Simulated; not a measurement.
The cell is LaYN₂, ordered on the wurtzite lattice (Cm) with 8 atoms a cell; cell and atoms were relaxed with r2SCAN. It is monoclinic, Cm (No. 8); conventional cell a = 12.603 Å, b = 4.113 Å, c = 7.195 Å, β = 124.1°, 19.31 Å³ an atom. Y has 5 N at 2.29–2.80 Å; Y has 5 N at 2.30–2.59 Å; N has 3 Y at 2.35–2.37 Å and 2 La at 2.52–2.76 Å; N has 2 Y at 2.29–2.42 Å and 2 La at 2.41 Å; La has 5 N at 2.41–2.76 Å; La has 4 N at 2.40–2.52 Å; N has 2 Y at 2.30–2.80 Å and 3 La at 2.40–2.54 Å; N has 3 Y at 2.36–2.59 Å and 2 La at 2.49–2.54 Å.

```cif
data_structure
_symmetry_space_group_name_H-M 'Cm'
_symmetry_Int_Tables_number 8
_cell_length_a 12.6025
_cell_length_b 4.1126
_cell_length_c 7.1949
_cell_angle_alpha 90.000
_cell_angle_beta 124.055
_cell_angle_gamma 90.000
_cell_volume 308.96
loop_
_atom_site_label
_atom_site_type_symbol
_atom_site_symmetry_multiplicity
_atom_site_Wyckoff_symbol
_atom_site_fract_x
_atom_site_fract_y
_atom_site_fract_z
_atom_site_occupancy
Y1 Y 2 a 0.01803 0.00000 0.67908 1
Y2 Y 2 a 0.28058 0.00000 0.61870 1
N1 N 2 a 0.79324 0.00000 0.46948 1
N2 N 2 a 0.04920 0.00000 0.39402 1
La1 La 2 a 0.02880 0.50000 0.20125 1
La2 La 2 a 0.76621 0.00000 0.09546 1
N3 N 2 a 0.28578 0.00000 0.94377 1
N4 N 2 a 0.02816 0.50000 0.84822 1
```

3 runs of a PAW code on this cell differ in the functional (and in the settings that go with it). Levels are in eV from each run's valence top; v1 is the last filled band, c1 the first empty one.

Run A, mean stress -1.0 GPa (compression positive):
```tsv
point	v5	v3	v1	c1	c2	c3
Γ	-1.16	-0.54	-0.03	3.52	4.95	5.11
C	-0.71	-0.61	-0.19	3.05	3.66	5.18
Y₂	-1.31	-0.46	-0.36	4.21	4.29	4.44
```

Run B, mean stress 0.0 GPa (compression positive):
```tsv
point	v5	v3	v1	c1	c2	c3
Γ	-1.11	-0.52	-0.15	2.14	3.38	3.48
C	-0.67	-0.59	-0.22	1.70	2.28	3.54
Y₂	-1.23	-0.48	-0.33	2.68	2.84	2.87
```

Run C, mean stress -1.1 GPa (compression positive):
```tsv
point	v5	v3	v1	c1	c2	c3
Γ	-1.15	-0.53	-0.05	2.83	4.20	4.36
C	-0.70	-0.61	-0.20	2.34	2.95	4.45
Y₂	-1.30	-0.47	-0.36	3.49	3.55	3.72
```

Problem. Match the runs to r2SCAN, HSE06, PBE0.

Solution. A is PBE0, B is r2SCAN, C is HSE06. In order of the gap: r2SCAN 1.65, HSE06 2.28, PBE0 2.98 eV. The stress vanishes for r2SCAN, which relaxed the cell.

Values at 0 K without nuclear motion; spin polarisation is off, and the phase may be a hypothetical one.

The runs are scalar-relativistic, without spin-orbit coupling.

The program warns that its thresholds are loose for a hybrid's stress.

The meshes of the hybrids are coarse, so their gaps aren't converged to the digits shown.

Wall-clock times with 8 atoms in the input: PBE band structure, 13 s; r2SCAN single point, 18 s; r2SCAN relaxation, 1.7 min; PBE relaxation, 2.4 min; HSE06 single point, 3.7 min; PBE0 single point, 3.9 min. They ran on 4 threads of Arm Neoverse V2. Launch command: `dft run input.yaml --threads 4 --pin off --max-ram 6451MiB --backend cpu --events-out ev --progress --plain --runs-dir out`. Each time covers all that its run computed. The hosts were shared, so the times are rough. The program was a development build.
